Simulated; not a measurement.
Coordination and ¹⁷O quadrupole coupling in V2O3 at a changed volume

Cell: a structure deposited in the COD, relaxed with PBE at fixed cell and then changed (volume scaled by 0.94, ions relaxed).

```cif
data_V2O3
_symmetry_space_group_name_H-M 'C2/c'
_symmetry_Int_Tables_number 15
_cell_length_a 8.4339
_cell_length_b 4.9006
_cell_length_c 5.4300
_cell_angle_alpha 90.000
_cell_angle_beta 122.982
_cell_angle_gamma 90.000
loop_
_atom_site_label
_atom_site_type_symbol
_atom_site_symmetry_multiplicity
_atom_site_Wyckoff_symbol
_atom_site_fract_x
_atom_site_fract_y
_atom_site_fract_z
V V 8 f 0.4101 0.2486 0.9757
O5 O 8 f 0.8369 0.9161 0.2459
O9 O 4 e 0.5000 0.0760 0.7500
```

One atom of each set is listed; the run and its k-mesh use a cell of 10 atoms with edges of 4.88, 4.88, 5.43 Å.

Level of theory: DFT, PBE, plane waves and PAW, scalar-relativistic, collinear spin, 420 eV cutoff, Γ-centred 9×9×8 k-points, Fermi–Dirac smearing 0.05 eV. Start moments as typed (μB): 2 on each V, none on the rest.

Q(¹⁷O) = -25.58 mb.

(1) Order the O environments from the weakest to the strongest quadrupole coupling.
A. O5: 4 V at 1.93–2.05 Å
B. O9: 4 V at 1.95–2.02 Å

## Answers

(1) A (2.22 MHz, η = 0.26), B (2.51 MHz, η = 0.02).

With no gap above 0.1 eV, as in a metal, the gradients converge slowly in k; expect changes of a tenth or more on a denser mesh. Semilocal functionals can leave a metal where correlation in the d or f shell opens a gap in the real compound, and that would change the values at and beside V. At this changed cell the PBE pressure is 9 GPa. Measured V2O3 orders antiferromagnetically, but in this run all moments are parallel, as the start or the cell imposes: fields and spin densities carried over to other atoms belong to this order alone, and gaps, moments and gradients can differ too.

The run behind this (10 atoms in its input) took 74 s of wall time on 4 threads of Intel Xeon Platinum 8488C (Sapphire Rapids), with a peak memory of 1.9 GiB. Command: `dft run input.yaml --threads 4 --pin off --max-ram 8192MiB --backend cpu --events-out ev --progress --plain --runs-dir out`. The host was shared, and the program was a development build.
